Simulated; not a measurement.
## Structure search for Be₂WN₃

Level of theory: DFT PBE, scalar-relativistic, plane waves, PAW. Settings: cutoff 420 eV, Γ-centred meshes spaced at most about 0.3 Å⁻¹, and about 0.25 Å⁻¹ or finer for metals (2π included), Gaussian smearing. No spin polarisation.

Energies over the elements count from the elements' standard structures at the same level (N₂ as a molecule), with no fitted energy shifts.

All energies are static (0 K, no zero-point motion). The comparison covers the computed candidates alone. These runs have no spin–orbit coupling, which can matter for W. A magnetic state wasn't ruled out in cells without spin, among them R-3m, Pm, P2/m.

Invented guesses were relaxed alike, and ends that match in structure were merged. ΔE counts from the first row. Coordination counts N atoms around Be and W (those within 1.25 times the shortest such distance or 1.15 times the sum of covalent radii; a plus sign parts nearer from farther groups; a slash parts the counts of unlike sites). The ends were matched against large subsets of the Crystallography Open Database and the Materials Project, so a missing match doesn't prove that a structure is unreported.

```tsv
#	reached from	type and space group	atoms	Å³/atom	coordination	ΔE (meV/atom)	gap on mesh (eV)	in databases
1	LiFe2O3 type (P1), changed on relaxing	R-3m (No. 166)	6	8.8	Be 4, W 6	0	0.00	no match
2	Bi3Pt2Pb type (Pm)	Pm (No. 6)	6	9.5	Be 3/3+1, W 5	117	0.00	no match
3	random cell	P2/m (No. 10)	6	8.8	Be 1+3, W 6	164	0.00	no match
```

The lowest: Space group R-3m (No. 166), trigonal, a = 2.888 Å, c = 21.883 Å. Be is surrounded by 1 N at 1.69 Å, 3 N at 1.82 Å and 3 Be at 2.23 Å; W is surrounded by 6 N at 2.06 Å and 6 W at 2.89 Å; around N on a site of symmetry -3m lie 6 Be at 1.82 Å; around N on a site of symmetry 3m lie 1 Be at 1.69 Å and 3 W at 2.06 Å. Its energy over the elements is −0.64 eV/atom. A negative formation energy is needed for stability but isn't enough: competing phases decide. An observed structure of this formula, if there is one, may be missing.

```xyz
6
Lattice="1.4441 0.8337 7.2944 -1.4441 0.8337 7.2944 0.0000 -1.6675 7.2944" Properties=species:S:1:pos:R:3 pbc="T T T"
Be    0.0000    0.0000    6.5549
Be    0.0000    0.0000   15.3283
W     0.0000    0.0000   10.9416
N     0.0000    0.0000    0.0000
N     0.0000    0.0000    4.8631
N     0.0000    0.0000   17.0201
```

The second: Space group Pm (No. 6), monoclinic, a = 4.444 Å, b = 2.769 Å, c = 5.035 Å, β = 113.4°. Around Be on its first site lie 3 N at 1.68–1.71 Å, 1 W at 2.51 Å, 4 Be at 2.67–2.77 Å and 1 W at 2.70 Å; Be on its second site is surrounded by 3 N at 1.69–1.73 Å and 1 N at 1.89 Å; around W lie 3 N at 1.91–1.98 Å, 2 N at 2.14 Å, 1 Be at 2.51 Å, 1 Be at 2.70 Å and 2 W at 2.77 Å; around N on its first site lie 3 Be at 1.68–1.73 Å and 1 W at 1.91 Å; 2 more sites not described. Counting N atoms around Be and W, the first has Be 4, W 6 and the second has Be 3/3+1, W 5. Cells relaxed within their symmetry can be saddle points.

```xyz
6
Lattice="4.4441 0.0000 0.0000 0.0000 2.7688 0.0000 -2.0031 0.0000 4.6198" Properties=species:S:1:pos:R:3 pbc="T T T"
Be    1.1492    1.3844    3.1617
Be   -1.2361    0.0000    4.1608
W     2.7256    1.3844    1.2073
N    -0.2048    1.3844    4.1564
N     4.0838    0.0000    0.8003
N     2.0258    0.0000    2.6828
```

Some types were kept out of the candidates beforehand, so the set may lack a known form.
